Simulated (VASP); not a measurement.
Here is a VASP 6.6.1 calculation.

The input INCAR:

```
SYSTEM = MoH6
PREC = Normal ; ENCUT = 520
EDIFF = 1E-4 ; ISMEAR = 0
SIGMA = 0.15 ; LREAL = .FALSE.
LASPH = .TRUE. ; NELM = 60
ALGO = Fast ; ISIF = 3
LWAVE = .FALSE. ; LCHARG = .FALSE.
GGA = PE ; IBRION = 2
NSW = 24 ; EDIFFG = -0.08
```

KPOINTS

```
Automatic mesh
0
G
  4 4 4
  0 0 0
```

Contents of POSCAR:

```
MoH6
1.0
   -2.7806862700      2.7806862700      2.7806862700
    2.7806862700     -2.7806862700      2.7806862700
    2.7806862700      2.7806862700     -2.7806862700
H Mo
6 1
Direct
    0.0000000000      0.2915476600      0.2915476600
    0.0000000000      0.7084523400      0.7084523400
    0.2915476600      0.0000000000      0.2915476600
    0.7084523400      0.0000000000      0.7084523400
    0.2915476600      0.2915476600      0.0000000000
    0.7084523400      0.7084523400      0.0000000000
    0.0000000000      0.0000000000      0.0000000000
```

Potentials or basis: VASP PAW PBE potentials, release 64 (H, Mo_sv).

Launch:

```console
$ cat potpaw_PBE.64/H/POTCAR potpaw_PBE.64/Mo_sv/POTCAR > POTCAR
$ mpirun -np 1 vasp_std > vasp.out
```

Problem. What does it give for the band gap on the k mesh?

Solution. None (metal or under the smearing width).

Problem. Estimate the space group after relaxing (to 0.05 Å).

Solution. Im-3m (No. 229).

Step by step:
```
step  energy change (eV)  largest force (eV/Å)  pressure (GPa)  volume (Å³)
   1              0.0000                3.2267           13.23        86.00
   2             -1.5435                0.0773           -5.26        99.26
   3             -1.5720                0.3293           -3.83        97.39
   4             -1.5719                0.3647           -3.61        97.15
   5             -1.7088                0.4387           -3.34        93.34
   6             -2.1781                0.7179           -4.40        82.51
   7             -3.3500                1.4117            0.19        63.43
   8             -4.3127                0.0220           43.96        34.55
   9             -3.5921                2.2873            4.94        52.90
  10             -4.3224                2.7252           14.81        43.08
  11             -4.6627                2.3286           25.26        38.66
  12             -4.6159                2.0062           29.99        37.28
  13             -4.6409                1.7533           31.03        36.95
  14             -4.6507                1.5052           31.97        36.66
  15             -4.6847                1.4669           31.32        36.80
  16             -4.7824                1.3598           29.02        37.22
  17             -4.9597                1.1494           25.40        38.07
  18             -5.2469                0.7632           18.72        39.81
  19             -5.5920                0.0986            8.34        43.45
  20             -5.6172                0.8879           -2.21        51.38
  21             -5.6907                0.5424            1.41        47.93
  22             -5.6923                0.4947            1.98        47.52
  23             -5.7093                0.2493            0.74        48.00
  24             -5.7151                0.0532           -0.09        48.44
```

Caveat: the k mesh is coarse (spacing up to 0.40 Å⁻¹), so the values aren't converged; the volume moved by over 15 % at a fixed basis, so the end points are rough; the relaxation stopped at a loose force limit of 0.08 eV/Å, so its end isn't a converged minimum.

Run time: the PBE cell relaxation behind this (7 atoms in its input) needed 68 s (wall time) on one MPI rank of Intel Xeon 6975P-C (Granite Rapids). The host was shared with other jobs, which can slow a run.
